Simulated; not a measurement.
Level of theory: DFT PBE, scalar-relativistic, plane waves, PAW. All cells share a 420 eV cutoff and Γ-centred k meshes spaced at most about 0.3 Å⁻¹ (about 0.25 or finer for metals, 2π included). No spin polarisation.

Each guess is relaxed in cell and atoms at zero pressure, on a coarse mesh first where it starts far from rest and then on a converged one. The steps can't lower the symmetry of the start, but it can rise. Energies are static (0 K, no zero-point motion).

Two unrelaxed guesses for La₂Hf₂O:

A.

```xyz
5
Lattice="3.9899 0.0000 0.0000 -1.9950 3.4554 0.0000 0.0000 0.0000 7.0911" Properties=species:S:1:pos:R:3 pbc="T T T"
La    0.0000    2.3036    2.0564
La    1.9950    1.1518    5.0347
Hf    0.0000    2.3036    4.3965
Hf    1.9950    1.1518    2.6946
O     0.0000    0.0000    0.0000
```

B.

```xyz
5
Lattice="-2.4846 2.4846 4.6192 2.4846 -2.4846 4.6192 2.4846 2.4846 -4.6192" Properties=species:S:1:pos:R:3 pbc="T T T"
La    0.0000    2.4846    0.0000
La    2.4846    0.0000    0.0000
Hf    0.0000    2.4846    2.3096
Hf    2.4846    0.0000    2.3096
O     0.0000    0.0000    4.6192
```

Question: Do they relax into the same structure? If not, which is lower?

Answer: No. A ends lower, by 0.80 eV/atom. A: P-3m1 at 19.6 Å³/atom → P-3m1 at 24.0 Å³/atom; B: I4/mmm at 22.8 Å³/atom → I4/mmm at 28.2 Å³/atom. Counting Hf or La atoms around O (for each partner element, those within 1.25 times its shortest distance or 1.15 times the sum of covalent radii, where it is the nearest in units of that sum or under 1.3), the end of A has O 6 and the end of B has O 4. End of A. Conventional cell: a = 3.490 Å, c = 11.385 Å. Around La lie 3 O at 2.54 Å, 9 La at 3.49–3.69 Å and 3 Hf at 3.62 Å; around Hf lie 3 Hf at 3.04 Å, 6 Hf at 3.49 Å and 3 La at 3.62 Å; O has 6 La at 2.54 Å. End of B. Conventional cell: a = 4.623 Å, c = 13.214 Å. La has 2 O at 2.31 Å, 4 La at 3.27 Å and 2 Hf at 3.30 Å; Hf has 4 Hf at 3.27 Å and 2 La at 3.30 Å; O is surrounded by 4 La at 2.31 Å.

Cells without such a test can be saddle points. Shaken at random and relaxed again, the end of A came back. Neither end is the lowest form computed: that has space group P4/mmm (No. 123) and lies 7 meV/atom below the better end. These runs have no spin–orbit coupling, which can matter for Hf. Some candidate types were left out of the draw beforehand, so a known form may be missing.
